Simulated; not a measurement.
The calculation used DFT PBE, scalar-relativistic, plane waves, PAW, and for the lanthanide a 4f-in-core norm-conserving potential. Settings: cutoff 630 eV, Γ-centred meshes spaced at most about 0.3 Å⁻¹, and about 0.25 Å⁻¹ or finer for metals (2π included), Gaussian smearing. No spin polarisation.

Each guess is relaxed in cell and atoms at zero pressure, on a coarse mesh first where it starts far from rest and then on a converged one. The steps can't lower the symmetry of the start, but it can rise. Energies are static (0 K, no zero-point motion).

Two unrelaxed guesses for DyBe₂F₂:

Guess 1.

```cif
data_structure
_symmetry_space_group_name_H-M 'P6/mmm'
_symmetry_Int_Tables_number 191
_cell_length_a 3.7731
_cell_length_b 3.7731
_cell_length_c 5.2964
_cell_angle_alpha 90.000
_cell_angle_beta 90.000
_cell_angle_gamma 120.000
_cell_volume 65.30
loop_
_atom_site_label
_atom_site_type_symbol
_atom_site_symmetry_multiplicity
_atom_site_Wyckoff_symbol
_atom_site_fract_x
_atom_site_fract_y
_atom_site_fract_z
_atom_site_occupancy
Dy1 Dy 1 b 0.00000 0.00000 0.50000 1
Be1 Be 2 e 0.00000 0.00000 0.82037 1
F1 F 2 d 0.33333 0.66667 0.50000 1
```

Guess 2.

```cif
data_structure
_symmetry_space_group_name_H-M 'P-6m2'
_symmetry_Int_Tables_number 187
_cell_length_a 3.6715
_cell_length_b 3.6715
_cell_length_c 6.1586
_cell_angle_alpha 90.000
_cell_angle_beta 90.000
_cell_angle_gamma 120.000
_cell_volume 71.90
loop_
_atom_site_label
_atom_site_type_symbol
_atom_site_symmetry_multiplicity
_atom_site_Wyckoff_symbol
_atom_site_fract_x
_atom_site_fract_y
_atom_site_fract_z
_atom_site_occupancy
Dy1 Dy 1 a 0.00000 0.00000 0.00000 1
Be1 Be 1 e 0.66667 0.33333 0.00000 1
Be2 Be 1 d 0.33333 0.66667 0.50000 1
F1 F 2 g 0.00000 0.00000 0.63964 1
```

Question: Which guess leads to the lower structure, and by how much?

Answer: Guess 1 ends lower, by 0.74 eV/atom. Guess 1: P6/mmm at 13.1 Å³/atom → P6/mmm at 22.1 Å³/atom; Guess 2: P-6m2 at 14.4 Å³/atom → P-6m2 at 27.7 Å³/atom. Counting F atoms around Be and Dy (those within 1.25 times the shortest such distance or 1.15 times the sum of covalent radii, 1.27 where that leaves under three; the shortest distance is added where it exceeds 1.18 times the sum of covalent radii; a slash parts the counts of unlike sites), the end of guess 1 has Dy 6, Be 6 from 3.8 Å and the end of guess 2 has Dy 2, Be 6 from 3.1 Å/6 from 3.5 Å. End of guess 1. Conventional cell: a = 3.977 Å, c = 8.059 Å. Dy is surrounded by 6 F at 2.30 Å and 2 Be at 2.97 Å; around Be lie 1 Be at 2.13 Å and 1 Dy at 2.97 Å; around F lie 3 F at 2.30 Å and 3 Dy at 2.30 Å. End of guess 2. Conventional cell: a = 4.896 Å, c = 6.675 Å. Around Dy lie 2 F at 2.04 Å and 3 Be at 2.83 Å; Be on its first site has 3 Dy at 2.83 Å and 6 F at 3.49 Å; F is surrounded by 1 Dy at 2.04 Å, 1 F at 2.59 Å, 3 Be at 3.11 Å and 3 Be at 3.49 Å; 1 more site not described.

Ends held by symmetry can be saddle points. Neither end is the lowest form computed: that has space group Cmmm (No. 65) and lies 175 meV/atom below the better end. No dispersion correction is applied, so the spacing and binding between layers, chains or molecules are poorly described (P-6m2), and this can change margins and order among such cells. In P6/mmm, P-6m2 an odd number of valence electrons (the lanthanide is held trivalent, its 4f shell in the core) allows no gap without spin; another valence of the lanthanide, a larger cell or a magnetic state could open one. Be atoms have no neighbour within bonding distance in P-6m2, so such a cell has in effect fallen apart. Some types were kept out of the candidates beforehand, so the set may lack a known form.

The lanthanide is trivalent by construction, without f bands, f moments or other valences.
